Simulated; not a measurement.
Theory: DFT PBE, scalar-relativistic, plane waves, PAW. Settings: cutoff 420 eV, Γ-centred meshes spaced at most about 0.3 Å⁻¹, and about 0.25 Å⁻¹ or finer for metals (2π included), Gaussian smearing. Collinear spin in cells that started with moments and kept them past the coarse steps, no spin elsewhere.

These are static total energies at zero pressure.

Two forms of TiAsSe3 were relaxed alike.

A. (site moments Ti 1.8; Se -0.1 (×3) μB)

```cif
data_structure
_symmetry_space_group_name_H-M 'Pm-3m'
_symmetry_Int_Tables_number 221
_cell_length_a 4.9818
_cell_length_b 4.9818
_cell_length_c 4.9818
_cell_angle_alpha 90.000
_cell_angle_beta 90.000
_cell_angle_gamma 90.000
_cell_volume 123.64
loop_
_atom_site_label
_atom_site_type_symbol
_atom_site_symmetry_multiplicity
_atom_site_Wyckoff_symbol
_atom_site_fract_x
_atom_site_fract_y
_atom_site_fract_z
_atom_site_occupancy
Ti1 Ti 1 a 0.00000 0.00000 0.00000 1
As1 As 1 b 0.50000 0.50000 0.50000 1
Se1 Se 3 c 0.50000 0.50000 0.00000 1
```

B. (site moments under 0.1 μB)

```cif
data_structure
_symmetry_space_group_name_H-M 'Pm-3m'
_symmetry_Int_Tables_number 221
_cell_length_a 4.9139
_cell_length_b 4.9139
_cell_length_c 4.9139
_cell_angle_alpha 90.000
_cell_angle_beta 90.000
_cell_angle_gamma 90.000
_cell_volume 118.65
loop_
_atom_site_label
_atom_site_type_symbol
_atom_site_symmetry_multiplicity
_atom_site_Wyckoff_symbol
_atom_site_fract_x
_atom_site_fract_y
_atom_site_fract_z
_atom_site_occupancy
Ti1 Ti 1 b 0.50000 0.50000 0.50000 1
As1 As 1 a 0.00000 0.00000 0.00000 1
Se1 Se 3 c 0.50000 0.50000 0.00000 1
```

Question: Which placement of the atoms is lower in energy, and by how much?

Answer: B is lower, by 0.38 eV/atom. The two share one framework of sites and differ in which element sits where. A has the cubic perovskite type, space group Pm-3m (No. 221), 24.7 Å³/atom and no gap on its mesh; B has the cubic perovskite type, space group Pm-3m (No. 221), 23.7 Å³/atom and no gap. Counting As or Se atoms around Ti (for each partner element, those within 1.25 times its shortest distance or 1.15 times the sum of covalent radii, where it is the nearest in units of that sum or under 1.3; the shortest distance is added where it exceeds 1.18 times the sum of covalent radii), A has Ti 12 from 3.5 Å and B has Ti 6. Their magnetic states differ too. The denser one is the lower, and pressure would at first widen the difference. In A, Ti is surrounded by 12 Se at 3.52 Å; around As lie 6 Se at 2.49 Å; Se has 2 As at 2.49 Å, 4 Ti at 3.52 Å and 8 Se at 3.52 Å. In B, around Ti lie 6 Se at 2.46 Å; around As lie 12 Se at 3.47 Å (long against covalent radii, as for large ions); Se is surrounded by 2 Ti at 2.46 Å, 4 As at 3.47 Å and 8 Se at 3.47 Å. Both come from invented guesses. A third cell relaxed alike, in R32, lies 95 meV/atom below the lower of the two.

Another magnetic order may lie lower. Cells relaxed within their symmetry can be saddle points.

Time and hardware: 3 of the runs behind this (PBE cell relaxation; inputs of 5 atoms) took 86 s to 3.1 min of wall time each, on one thread of Arm Neoverse V1. Launch command: `dft run input.yaml --threads 1 --pin off --max-ram 2560MiB --backend cpu --events-out ev --progress --plain --runs-dir out`. The hosts were shared, and the program was a development build.
